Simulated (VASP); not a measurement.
# BaZrO₃: optical spectrum of independent particles, by functional and spin-orbit coupling

BaZrO₃, Pm-3m (no. 221), 5 atoms in the cell.

| Functional | Spin-orbit coupling | ε at zero frequency, electronic | Refractive index at 633 nm | Refractive index at 1064 nm | Direct gap on the mesh (eV) | Time (s) |
|---|---|---|---|---|---|---|
| PBE | no | 4.91 | 2.29 | 2.24 | 3.42 | 33 |
| LDA | no | 5.04 | 2.32 | 2.27 | 3.29 | 36 |
| PBEsol | no | 5.01 | 2.31 | 2.26 | 3.33 | 29 |
| r2SCAN | no | 4.41 | 2.15 | 2.12 | 3.95 | 197 |
| AM05 | no | 4.97 | 2.31 | 2.25 | 3.35 | 28 |
| PBE | yes | 4.91 | 2.29 | 2.24 | 3.34 | 140 |

Limits: rows 1, 2, 3, 4, 5: spin-orbit coupling is left out, which can matter with atoms this heavy; the pull between electron and hole is left out; the onset follows the functional's gap, which semilocal functionals usually make too small.

## Input of the first row

INCAR:
```
PREC     = Accurate       # precision mode
ENCUT    = 460            # plane-wave cutoff, eV
ISMEAR   = 0              # smearing method
SIGMA    = 0.02           # smearing width, eV
EDIFF    = 1E-7           # SCF threshold, eV
LASPH    = T              # aspherical terms in the spheres
KPAR     = 4            
LWAVE    = T              # write WAVECAR
LCHARG   = F              # write CHGCAR
LOPTICS  = T              # frequency-dependent dielectric function
ALGO     = Normal         # electronic algorithm
NBANDS   = 48             # bands
NEDOS    = 2000           # points of the DOS
CSHIFT   = 0.1          
GGA      = PE             # functional
```

KPOINTS:
```
k-points
0
Gamma
  8 8 8
```

POSCAR:
```
BaZrO3
1.0
    4.1913400000      0.0000000000      0.0000000000
    0.0000000000      4.1913400000      0.0000000000
    0.0000000000      0.0000000000      4.1913400000
Ba Zr O
1 1 3
Direct
    0.0000000000      0.0000000000      0.0000000000
    0.5000000000      0.5000000000      0.5000000000
    0.5000000000      0.5000000000      0.0000000000
    0.5000000000      0.0000000000      0.5000000000
    0.0000000000      0.5000000000      0.5000000000
```

Commands:
```
cat potpaw_PBE.64/Ba_sv/POTCAR potpaw_PBE.64/Zr_sv/POTCAR potpaw_PBE.64/O/POTCAR > POTCAR
mpirun -np 4 vasp_std > vasp.out
```

Changes of the last row against the first:
```
- NBANDS = 48
+ NBANDS = 96
+ LSORBIT = True
+ MAGMOM = 15*0
+ GGA_COMPAT = False
- mpirun -np 4 vasp_std > vasp.out
+ mpirun -np 4 vasp_ncl > vasp.out
```

VASP 6.6.1 took 33 s on 4 cores (Intel Xeon 6975P-C (Granite Rapids)), a shared host.
